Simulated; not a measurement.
A trial structure of Na₂Ta₂AlSi was built thus: species swapped into a database cell of Zr2SiTe2As (P-4m2, No. 115), with Na on the Zr sites, Al on the Si sites, Ta on the Te sites and Si on the As sites. Lengths were set from tabulated atomic sizes, so they are only a guess.

```
Na Ta Al Si
1.0
     3.39613    0.00000    0.00000
     0.00000    3.39613    0.00000
     0.00000    0.00000    9.30101
Na Ta Al Si
2 2 1 1
Direct
  0.50000 0.00000 0.79618
  0.00000 0.50000 0.20382
  0.50000 0.00000 0.33952
  0.00000 0.50000 0.66048
  0.50000 0.50000 0.00000
  0.00000 0.00000 0.00000
```

Level of theory: DFT PBE, scalar-relativistic, plane waves, PAW. Cutoff 420 eV, Gaussian smearing, Γ-centred meshes. Cell and atoms relax first on a coarse mesh, the cell is then made exact in the group found at 0.06 to 0.08 Å, and last on a converged mesh; the steps can't lower the symmetry of their start. No spin polarisation.

A guess keeps its type if space group and coordination stay and the shape of the cell changes little (axis ratios within about 15 %, angles within 6°); the volume may change.

Question: Does this structure survive the relaxation?

Answer: It doesn't keep its type. The symmetry stays P-4m2 (No. 115). The volume per atom grows by 32.2 %, from 17.9 to 23.6 Å³. The shortest distance goes from 2.40 Å (Al–Si) to 2.50 Å (Al–Si). The ratio c/a of the conventional cell changes by a factor of 1.17. Counting neighbours within 15 % of an atom's shortest distance, the start has Al 8, Na 8, Si 8, Ta 4 and the end Al 4, Na 13, Si 4, Ta 4. In detail, at the end around Na lie 2 Al at 3.29 Å, 2 Si at 3.29 Å, 5 Ta at 3.39–3.47 Å and 4 Na at 3.54 Å; around Ta lie 4 Ta at 2.69 Å, 5 Na at 3.39–3.47 Å and 4 Ta at 3.54 Å; around Al lie 4 Si at 2.50 Å and 4 Na at 3.29 Å; Si is surrounded by 4 Al at 2.50 Å and 4 Na at 3.29 Å.

```
Na Ta Al Si
1.0
     3.53948    0.00000    0.00000
     0.00000    3.53948    0.00000
     0.00000    0.00000   11.31828
Na Ta Al Si
2 2 1 1
Direct
  0.50000 0.00000 0.75543
  0.00000 0.50000 0.24457
  0.50000 0.00000 0.45631
  0.00000 0.50000 0.54369
  0.50000 0.50000 0.00000
  0.00000 0.00000 0.00000
```

The last run used a 10×10×4 mesh (in the run's order of axes) for its 6-atom cell and Gaussian smearing of 0.10 eV. Spin–orbit coupling, which can matter for Ta, is left out. The cell is a metal run without spin; a magnetic state may lie lower. Symmetry constrained the relaxation, so the result can be a saddle point. Another cell of the same search, in P4mm, lies 0.65 eV/atom lower, so this cell isn't the stable form at this level.

Run times: 3 of the runs behind this (PBE cell relaxation; inputs of 6 atoms) took 57 s to 2.3 min of wall time each, on 1 to 4 threads of Arm Neoverse V2. Launch command of the longest: `dft run input.yaml --threads 1 --pin off --max-ram 2560MiB --backend cpu --events-out ev --progress --plain --runs-dir out`. The hosts were shared with other jobs. The program was a development build.
